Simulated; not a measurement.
A trial cell of In₂SiS, before relaxation:

```
In Si S
1.0
    -2.77500    2.77500    5.55000
     2.77500   -2.77500    5.55000
     2.77500    2.77500   -5.55000
In Si S
4 2 2
Direct
  0.60500 0.62500 0.48000
  0.14500 0.12500 0.52000
  0.37500 0.85500 0.98000
  0.87500 0.39500 0.02000
  0.00000 0.00000 0.00000
  0.75000 0.25000 0.50000
  0.50000 0.50000 0.00000
  0.25000 0.75000 0.50000
```

Method: DFT PBE, scalar-relativistic, plane waves, PAW. Cutoff 420 eV, Gaussian smearing, Γ-centred meshes. Cell and atoms relax first on a coarse mesh, the cell is then made exact in the group found at 0.06 to 0.08 Å, and last on a converged mesh; the steps can't lower the symmetry of their start. No spin polarisation.

A guess keeps its type if space group and coordination stay and the shape of the cell changes little (axis ratios within about 15 %, angles within 6°); the volume may change.

**Question.** Does this structure survive the relaxation?

**Answer.** It keeps its type. The symmetry stays I-42d (No. 122). The volume per atom grows by 31.2 %, from 21.4 to 28.0 Å³. The shortest distance goes from 2.34 Å (In–S) to 2.59 Å (In–Si). The ratio c/a of the conventional cell changes by a factor of 1.02. Counting neighbours within 15 % of an atom's shortest distance, the start has In 4, S 4, Si 4 and the end In 4, S 4, Si 4.

The zero of energy is the elements' standard structures at the same level; no fitted shifts are applied.

**Question.** At what energy does it end?

**Answer.** −0.158 eV/atom. Whether it is stable depends on the other phases of the system, which aren't compared here.

The last run used an 8×8×8 mesh for its 8-atom cell and Gaussian smearing of 0.02 eV. The reference form of S is held partly by dispersion forces, which this level lacks. A later test with randomly moved atoms came back to the same energy, though modes that don't fit the test's cell weren't probed.

Of two of the runs behind this (PBE cell relaxation; inputs of 8 atoms), the shorter took 22 s of wall time and the longer 2.3 min, on one thread of Intel Xeon Platinum 8488C (Sapphire Rapids). Launch command: `dft run input.yaml --threads 1 --pin off --max-ram 2560MiB --backend cpu --events-out ev --progress --plain --runs-dir out`. The hosts were shared, so the times are rough. The program was a development build.
